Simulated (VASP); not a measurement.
CdO (rocksalt): one LDA relaxation of cell and atoms in two programs

Start cell

```
CELL_PARAMETERS angstrom
0.00000 2.38401 2.38401
2.38401 0.00000 2.38401
2.38401 2.38401 0.00000
ATOMIC_POSITIONS crystal
Cd 0.00000 0.00000 0.00000
O 0.50000 0.50000 0.50000
```

Each program uses its own PAW datasets. VASP's cell holds 18 valence electrons and the unnamed code's 26. LDA means the Perdew–Zunger form with relativistic exchange in VASP and the Perdew–Wang form in the unnamed code.

Cutoffs: 600 eV in VASP, 420 eV in the unnamed code. k meshes: 8×8×8 and 8×8×8.

|  | VASP | unnamed code |
| --- | --- | --- |
| relaxed cell vector lengths | 3.289, 3.289, 3.289 Å | 3.277, 3.277, 3.277 Å |
| relaxed cell volume | 25.17 Å³ | 24.88 Å³ |
